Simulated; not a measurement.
This run works on a generated trial structure, not on a known crystal.

Input and command of a plane-wave DFT calculation:

```yaml
crystal:
  lattice:
    - [4.17777336, 0.0, 0.0]
    - [0.0, 4.17777336, 0.0]
    - [0.0, 0.0, 11.8165275]
  atoms:
    - { symbol: Zn, position: [0.0, 0.0, 0.75] }
    - { symbol: Zn, position: [0.5, 0.5, 0.0] }
    - { symbol: Zn, position: [0.0, 0.0, 0.25] }
    - { symbol: Cd, position: [0.5, 0.5, 0.5] }
    - { symbol: Te, position: [0.5, 0.0, 0.875] }
    - { symbol: Te, position: [0.0, 0.5, 0.125] }
    - { symbol: Te, position: [0.5, 0.0, 0.375] }
    - { symbol: Te, position: [0.0, 0.5, 0.625] }
basis:
  ecutwfc: 420
kpoints:
  mp_grid: { grid: [4, 4, 2] }
hamiltonian:
  xc: pbe
scf:
  occupations: { method: gaussian, width: 0.1 }
  lower_state_search: "off"
output:
  forces: true
  stress: true
  eigenvalues: true
relax:
  adjacent_minimum: "off"
  f_tol: 0.04
  max_steps: 70
  cell: { stress_tol: 0.4 }
```

```bash
dft run input.yaml --threads 1 --pin off --max-ram 2560MiB --backend cpu --events-out ev --progress --plain --runs-dir out
```

Processor: Intel(R) Xeon(R) Platinum 8259CL CPU @ 2.50GHz (Skylake/Cascade Lake), 1 thread, on a host shared with other jobs.

Q: How long does it run, and how much memory does it take?

A: About 94 s, peak memory 0.6 GiB. It solves 72 bands at 12 k points (after reduction by symmetry) with about 4945 plane waves (on the last cell), in 35 SCF iterations over 5 ionic steps.
